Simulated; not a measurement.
Theory: DFT PBE, scalar-relativistic, plane waves, PAW. Settings: cutoff 420 eV, Γ-centred meshes spaced at most about 0.3 Å⁻¹, and about 0.25 Å⁻¹ or finer for metals (2π included), Gaussian smearing. No spin polarisation in the final relaxations.

Temperature and zero-point effects are left out. All come from trial cells, and lower structures may exist.

Question: Order these relaxed structures of AlAs₃ by energy, lowest first, with the energy over the lowest of them.
A.

```cif
data_structure
_symmetry_space_group_name_H-M 'Aem2'
_symmetry_Int_Tables_number 39
_cell_length_a 5.6904
_cell_length_b 7.5578
_cell_length_c 7.6378
_cell_angle_alpha 90.000
_cell_angle_beta 90.000
_cell_angle_gamma 90.000
_cell_volume 328.48
loop_
_atom_site_label
_atom_site_type_symbol
_atom_site_symmetry_multiplicity
_atom_site_Wyckoff_symbol
_atom_site_fract_x
_atom_site_fract_y
_atom_site_fract_z
_atom_site_occupancy
Al1 Al 4 c 0.22122 0.25000 0.81641 1
As1 As 8 d 0.71644 0.49263 0.05196 1
As2 As 4 c 0.76553 0.25000 0.82986 1
```

B.

```cif
data_structure
_symmetry_space_group_name_H-M 'P6_322'
_symmetry_Int_Tables_number 182
_cell_length_a 5.2755
_cell_length_b 5.2755
_cell_length_c 7.2757
_cell_angle_alpha 90.000
_cell_angle_beta 90.000
_cell_angle_gamma 120.000
_cell_volume 175.36
loop_
_atom_site_label
_atom_site_type_symbol
_atom_site_symmetry_multiplicity
_atom_site_Wyckoff_symbol
_atom_site_fract_x
_atom_site_fract_y
_atom_site_fract_z
_atom_site_occupancy
Al1 Al 2 d 0.66667 0.33333 0.25000 1
As1 As 6 g 0.27433 0.27433 0.00000 1
```

C.

```cif
data_structure
_symmetry_space_group_name_H-M 'Fm-3m'
_symmetry_Int_Tables_number 225
_cell_length_a 6.6709
_cell_length_b 6.6709
_cell_length_c 6.6709
_cell_angle_alpha 90.000
_cell_angle_beta 90.000
_cell_angle_gamma 90.000
_cell_volume 296.86
loop_
_atom_site_label
_atom_site_type_symbol
_atom_site_symmetry_multiplicity
_atom_site_Wyckoff_symbol
_atom_site_fract_x
_atom_site_fract_y
_atom_site_fract_z
_atom_site_occupancy
Al1 Al 4 a 0.00000 0.00000 0.00000 1
As1 As 4 b 0.50000 0.00000 0.00000 1
As2 As 8 c 0.25000 0.25000 0.75000 1
```

D.

```cif
data_structure
_symmetry_space_group_name_H-M 'Pm-3m'
_symmetry_Int_Tables_number 221
_cell_length_a 4.2340
_cell_length_b 4.2340
_cell_length_c 4.2340
_cell_angle_alpha 90.000
_cell_angle_beta 90.000
_cell_angle_gamma 90.000
_cell_volume 75.90
loop_
_atom_site_label
_atom_site_type_symbol
_atom_site_symmetry_multiplicity
_atom_site_Wyckoff_symbol
_atom_site_fract_x
_atom_site_fract_y
_atom_site_fract_z
_atom_site_occupancy
Al1 Al 1 b 0.50000 0.50000 0.50000 1
As1 As 3 d 0.50000 0.00000 0.00000 1
```

Answer: A (0 meV/atom), B (241 meV/atom), C (393 meV/atom), D (413 meV/atom). Forms: A Aem2; B P6_322; C BiF3 (D0_3) type, Fm-3m; D Cu3Au (L1_2) type, Pm-3m. Counting As atoms around Al (those within 1.25 times the shortest such distance or 1.15 times the sum of covalent radii, 1.27 where that leaves under three; a plus sign parts nearer from farther groups; the shortest distance is added where it exceeds 1.18 times the sum of covalent radii): A has Al 5+1; B has Al 6; C has Al 8+6 from 2.9 Å; D has Al 12 from 3.0 Å. A holds As–As chains (shortest 2.47 Å); B holds As–As units of three or more atoms (shortest 2.51 Å) (bonds between like non-metal atoms; other contacts aren't counted).

Cells relaxed within their symmetry can be saddle points. Some structure types and database cells were kept out of the candidates from the start, so a known form may be missing.

Cost: 4 of the runs behind this (PBE cell relaxation; inputs of 4 to 8 atoms) needed 44 s to 16 min of wall time each, on one thread of Arm Neoverse V1. Launch command: `dft run input.yaml --threads 1 --pin off --max-ram 2560MiB --backend cpu --events-out ev --progress --plain --runs-dir out`. The hosts were shared with other jobs. The program was a development build.
